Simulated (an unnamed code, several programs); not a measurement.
PbSnO3, cubic perovskite, relaxed with r2SCAN in the unnamed code (plane waves, PAW): the symmetry is Pm-3m (No. 221, cubic); a = 4.076 Å in the conventional setting, 13.54 Å³ an atom. Pb is surrounded by 12 O at 2.88 Å; Sn is surrounded by 6 O at 2.04 Å; O is surrounded by 2 Sn at 2.04 Å and 4 Pb at 2.88 Å. The cell was then scaled with its shape and fractional coordinates held. (Calculated; spin-unpolarised; the phase may be known or hypothetical.)

```
V (Å³/atom)  E (meV/atom)
     12.727         29.30
     13.539          0.00
     13.945          6.13
     14.352         23.25
```

(1) Pass a cubic E = c₀ + c₁u + c₂u² + c₃u³, with u = V − 13.641 Å³, through these points.

(2) Where is the minimum, and what bulk modulus follows?

(3) Predict the energy and the pressure at the withheld volume, 13.133 Å³.

## Answers

(1) c₀ = 0.39, c₁ = +7.785, c₂ = 38.142, c₃ = -5.4485 (meV and Å³).

(2) dE/du = 0 at u = -0.100, so V₀ = 13.54 Å³. B = V₀ d²E/dV² = 13.54 × (2c₂ + 6c₃u) = 13.54 × 79.551 = 1077 meV/Å³, and 1 meV/Å³ is 0.16022 GPa: 173 GPa. A third-order Birch-Murnaghan fit to all five points gives 13.54 Å³ and 171 GPa.

(3) With u = -0.508: E ≈ 6.99 meV and P = −dE/dV ≈ +5.64 GPa. The run gives 6.91 meV and, from its stress, +5.61 GPa.

Timing: 5 of the runs behind this (r2SCAN single point; inputs of 5 atoms) needed 3.2 to 3.5 s of wall time each (median 3.4 s), on 2 threads of Arm Neoverse V2. Launch command: `dft run input.yaml --threads 2 --pin off --max-ram 3686MiB --backend cpu --events-out ev --progress --plain --runs-dir out`. The hosts were shared, so the times are rough. The unnamed code was a development build.
